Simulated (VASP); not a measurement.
# MgO: G0W0 on PBE, by tags set and frequency points

MgO, P-6m2 (no. 187), 2 atoms in the cell. PBE, GW; PAW potentials Mg_GW, O_GW (PBE set).

| Tags set | Frequency points | Quasiparticle gap on the mesh (eV) | Gap of the starting point on the mesh (eV) | Quasiparticle gap at the zone centre (eV) | Starting gap at the zone centre (eV) | Correction of the gap between the band edges on the mesh (eV) |
|---|---|---|---|---|---|---|
| NOMEGA = 48, OMEGAMAX left out | 48 | 5.09 | 3.03 | 5.49 | 3.38 | 2.06 |
| NOMEGA = 48, OMEGAMAX = 30 | 48 | 5.12 | 3.03 | 5.53 | 3.38 | 2.09 |
| NOMEGA = 96, OMEGAMAX left out | 96 | 5.07 | 3.03 | 5.48 | 3.38 | 2.04 |
| NOMEGA = 96, OMEGAMAX = 30 | 96 | 5.08 | 3.03 | 5.48 | 3.38 | 2.05 |
| NOMEGA = 96, OMEGAMAX = 20 | 96 | 5.07 | 3.03 | 5.48 | 3.38 | 2.04 |
| NOMEGA = 96, OMEGAMAX = 60 | 96 | 5.11 | 3.03 | 5.53 | 3.38 | 2.08 |
| NOMEGA = 200, OMEGAMAX left out | 200 | 5.09 | 3.03 | 5.46 | 3.38 | 2.06 |
| NOMEGA = 200, OMEGAMAX = 30 | 200 | 5.08 | 3.03 | 5.47 | 3.38 | 2.05 |

Limits: this is another structure than the stable one of the compound; the gaps are those between levels on the mesh, so a band edge that lies off it isn't seen.

## Input of the first row

INCAR.step1:
```
ALGO = Normal
EDIFF = 1E-8
ENCUT = 500
GGA = PE
ISMEAR = 0
KPAR = 4
LASPH = T
LCHARG = F
LREAL = F
LWAVE = T
NELM = 150
PREC = Accurate
SIGMA = 0.05
```

INCAR.step2, as INCAR.step1 but for:
```
- ALGO = Normal
- NELM = 150
+ ALGO = Exact
+ ISTART = 1
+ LOPTICS = T
+ NBANDS = 96
+ NELM = 1
```

INCAR.step3:
```
ALGO = EVGW0
ENCUT = 500
ENCUTGW = 160
GGA = PE
ISMEAR = 0
ISTART = 1
KPAR = 4
LASPH = T
LCHARG = F
LREAL = F
LWAVE = F
NBANDS = 96
NBANDSGW = 8
NELMGW = 1
NOMEGA = 48
PREC = Accurate
PRECFOCK = Fast
SIGMA = 0.05
```

KPOINTS:
```
k-points
0
Gamma
  4 4 4
```

POSCAR:
```
MgO
1.0
    2.9380209034      0.0000000000      0.0000000000
   -1.4690104517      2.5444007392      0.0000000000
    0.0000000000      0.0000000000      2.6796800000
Mg O
1 1
Direct
    0.0000000000      0.0000000000      0.0000000000
    0.3333333333      0.6666666667      0.5000000000
```

Commands (each step's output is kept before the next begins):
```
cat potpaw_PBE.64/Mg_GW/POTCAR potpaw_PBE.64/O_GW/POTCAR > POTCAR
cp INCAR.step1 INCAR
mpirun -np 4 vasp_std > vasp.out
cp INCAR.step2 INCAR
mpirun -np 4 vasp_std > vasp.out
cp INCAR.step3 INCAR
mpirun -np 4 vasp_std > vasp.out
```

Changes of the last row against the first:
```
(step 3)
- NOMEGA = 48
+ NOMEGA = 200
+ OMEGAMAX = 30
```

VASP 6.6.1 took 24 s on 4 cores (Intel Xeon Platinum 8259CL @ 2.50GHz (Skylake/Cascade Lake)), a shared host.
